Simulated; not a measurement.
## Structure relaxation of Sn3W

All numbers below come from DFT PBE, scalar-relativistic, plane waves, PAW. Cutoff 420 eV, Γ-centred k mesh, Gaussian smearing, no spin polarisation in the final step.

Sn3W was placed on the Li3N structure type (P6/mmm, No. 191), with W in place of N, Sn in place of Li, at a guessed volume.

```xyz
4
Lattice="4.7430 0.0000 0.0000 -2.3715 4.1075 0.0000 0.0000 0.0000 5.0057" Properties=species:S:1:pos:R:3 pbc="T T T"
Sn    0.0000    0.0000    2.5029
Sn    0.0000    2.7384    0.0000
Sn    2.3715    1.3692    0.0000
W     0.0000    0.0000    0.0000
```

Steps on the 6×6×4 mesh (4 atoms). 5 of 5 steps are shown, and the free energy counts from the last. Trial steps that were taken back and renewals of the plane-wave basis can be among the rows.

```csv
step,ΔF (meV/atom),V (Å³/atom),P (GPa)
1,259.8,24.38,20.16
2,16.2,27.93,3.76
3,2.6,28.90,0.95
4,1.6,29.27,0.00
5,0.0,29.27,-0.02
```

A final relaxation ran on a 12×12×10 mesh. The relaxed crystal, P6/mmm (No. 191):

Space group P6/mmm (No. 191). a = 5.056 Å, b = 5.056 Å, c = 5.302 Å, α = 90.00°, β = 90.00°, γ = 120.00°
```json
{"atom": "Sn", "site": "1b", "symmetry": "6/mmm", "x": "0.0000", "y": "0.0000", "z": "0.5000"}
{"atom": "Sn", "site": "2c", "symmetry": "-6m2", "x": "0.3333", "y": "0.6667", "z": "0.0000"}
{"atom": "W", "site": "1a", "symmetry": "6/mmm", "x": "0.0000", "y": "0.0000", "z": "0.0000"}
```

```yaml
Volume_per_atom: 29.35 Å³
Density: 7.64 g/cm³
Energy_over_the_elements: 0.57 eV/atom
Gap_on_the_12×12×10_mesh: 0 eV (a metal)
```

The zero of energy is the elements' standard structures at the same level; no fitted shifts are applied.

The final run used a 12×12×10 mesh on its 4-atom cell and 0.10 eV smearing. For metals, differences of a few meV/atom aren't resolved. Spin–orbit coupling is left out.

A structure relaxed within its symmetry needn't be a true minimum.

Cost: 3 runs of about 1.2 core-minutes in all, on Intel Xeon 6975P-C (Granite Rapids) (shared hosts).